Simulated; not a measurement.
Level of theory: DFT PBE, scalar-relativistic, plane waves, PAW. Settings: cutoff 420 eV, Γ-centred meshes spaced at most about 0.3 Å⁻¹, and about 0.25 Å⁻¹ or finer for metals (2π included), Gaussian smearing. Collinear spin in cells that started with moments and kept them past the coarse steps, no spin elsewhere.

Each of these unrelaxed guesses is relaxed in cell and atoms within its symmetry. A guess keeps its type if space group and coordination stay and the shape of the cell changes little (axis ratios within about 15 %, angles within 6°); the volume may change.

1. CrSiGe3 (collinear spin from parallel moments)

```cif
data_structure
_symmetry_space_group_name_H-M 'Immm'
_symmetry_Int_Tables_number 71
_cell_length_a 5.0095
_cell_length_b 5.6576
_cell_length_c 7.0042
_cell_angle_alpha 90.000
_cell_angle_beta 90.000
_cell_angle_gamma 90.000
_cell_volume 198.51
loop_
_atom_site_label
_atom_site_type_symbol
_atom_site_symmetry_multiplicity
_atom_site_Wyckoff_symbol
_atom_site_fract_x
_atom_site_fract_y
_atom_site_fract_z
_atom_site_occupancy
Cr1 Cr 2 a 0.00000 0.00000 0.00000 1
Si1 Si 2 b 0.50000 0.00000 0.00000 1
Ge1 Ge 4 j 0.50000 0.00000 0.76302 1
Ge2 Ge 2 d 0.50000 0.00000 0.50000 1
```

2. HfTi3N4 (collinear spin from parallel moments)

```cif
data_structure
_symmetry_space_group_name_H-M 'P-6m2'
_symmetry_Int_Tables_number 187
_cell_length_a 3.2584
_cell_length_b 3.2584
_cell_length_c 11.2640
_cell_angle_alpha 90.000
_cell_angle_beta 90.000
_cell_angle_gamma 120.000
_cell_volume 103.57
loop_
_atom_site_label
_atom_site_type_symbol
_atom_site_symmetry_multiplicity
_atom_site_Wyckoff_symbol
_atom_site_fract_x
_atom_site_fract_y
_atom_site_fract_z
_atom_site_occupancy
Hf1 Hf 1 f 0.66667 0.33333 0.50000 1
Ti1 Ti 1 e 0.66667 0.33333 0.00000 1
Ti2 Ti 2 h 0.33333 0.66667 0.75000 1
N1 N 2 g 0.00000 0.00000 0.62500 1
N2 N 2 g 0.00000 0.00000 0.12500 1
```

3. Be2ZnTe3

```cif
data_structure
_symmetry_space_group_name_H-M 'I-4m2'
_symmetry_Int_Tables_number 119
_cell_length_a 3.9712
_cell_length_b 3.9712
_cell_length_c 16.8482
_cell_angle_alpha 90.000
_cell_angle_beta 90.000
_cell_angle_gamma 90.000
_cell_volume 265.70
loop_
_atom_site_label
_atom_site_type_symbol
_atom_site_symmetry_multiplicity
_atom_site_Wyckoff_symbol
_atom_site_fract_x
_atom_site_fract_y
_atom_site_fract_z
_atom_site_occupancy
Be1 Be 4 e 0.50000 0.50000 0.16667 1
Zn1 Zn 2 a 0.00000 0.00000 0.00000 1
Te1 Te 4 f 0.00000 0.50000 0.08333 1
Te2 Te 2 d 0.50000 0.00000 0.25000 1
```

Task: Which guesses survive the relaxation?

Result: Guesses 2 and 3 keep their type.

| guess | kept | start group | end group | V start (Å³/atom) | V end | b/a and c/a, end over start | nearest neighbours start | nearest neighbours end |
| --- | --- | --- | --- | --- | --- | --- | --- | --- |
| 1 | no | Immm | Immm | 19.9 | 21.7 | 0.91, 1.64 | Cr 4, Ge 2, Si 2 | Cr 4, Ge 2/4, Si 4 |
| 2 | yes | P-6m2 | P-6m2 | 12.9 | 10.2 | 1.00, 1.00 | Hf 6, N 6, Ti 6 | Hf 6, N 6, Ti 6 |
| 3 | yes | I-4m2 | I-4m2 | 22.1 | 24.8 | 1.00, 1.01 | Be 4, Te 4, Zn 4 | Be 4, Te 4, Zn 4 |

Neighbours count within 15 % of an atom's shortest distance; end groups are read at 0.02 Å (0.05 Å in metals).

Spin–orbit coupling, which can matter for Hf and Te, is left out. The magnetic state reached may not be the lowest. Cells relaxed within their symmetry can be saddle points.

In counts of neighbours, a slash parts the counts of unlike sites.

Time and hardware: 3 of the runs behind this (PBE cell relaxation; inputs of 5 to 8 atoms) took 4.4 to 31 min of wall time each, on one thread of Intel Xeon at 2.5 GHz (Skylake/Cascade Lake). Launch command: `dft run input.yaml --threads 1 --pin off --max-ram 2560MiB --backend cpu --events-out ev --progress --plain --runs-dir out`. The hosts were shared, so the times are rough. The program was a development build.
